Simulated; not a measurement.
ScPtO3: reading a single point

```xyz
10
Lattice="3.1153 -0.0322 -0.0241 1.6088 -4.9043 -0.0024 0.0566 0.0142 -7.2406" Properties=species:S:1:pos:R:3 pbc="T T T"
O     3.2579   -0.9845   -5.3035
O     1.6866   -4.2482   -1.7190
Sc    1.5038   -2.3992   -5.4159
Sc    3.1161   -2.4295   -1.8651
O     3.2244   -3.6453   -6.9091
O     1.4784   -1.2378   -3.3284
O     1.4872   -1.2075   -0.4010
O     3.3601   -3.7074   -3.9433
Pt    4.6181   -4.8573   -0.0270
Pt    3.0735   -0.0792   -3.6693
```

Method: LDA, no spin polarisation; PAW, plane waves to 420 eV, 6×4×3 (shifted by 0.5, 0, 0.5 steps) mesh, gaussian occupations (width 0.0282 eV), atoms fixed.

Is it stable against the elements?

-1.67 eV an atom against the elements' usual phases (free molecules for gases, crystals otherwise, with no correction for O₂ or N₂), so it is bound against them; other compounds may still compete. Relaxing would lower it.

Is there a gap?

It is a metal, with about 7 states/eV a cell as the mean within 0.25 eV of the Fermi level, mostly Pt d (38 %), Sc d (29 %) and O p (21 %).

Is the cell too large or too small?

The pressure is 5.1 GPa (compression positive), so with the atoms held at these fractions the cell would first expand; the forces are large, so a full relaxation may end otherwise. The principal stresses -2.2, 1.8, 15.8 GPa differ, so its shape would change too.

Describe some of the short contacts.

O–Pt at 1.82 Å: least valence density 1.38 e/Å³ and ELF 0.38 there. O–Sc at 1.99 Å: least valence density 0.68 e/Å³ and ELF 0.20 there. These are pseudo-fields; inside the PAW spheres they differ from the all-electron ones.

Origin: a known structure type with other elements, at an estimated volume, so it need not be a known compound. Caveats: many states at the Fermi level without spin polarisation, so a magnetic state may lie lower; the k mesh is coarse if the cell is a metal; atoms or cell far from equilibrium.

The run behind this (10 atoms in its input) took 23 s (wall time) on one thread (processor not recorded). The program was a development build.
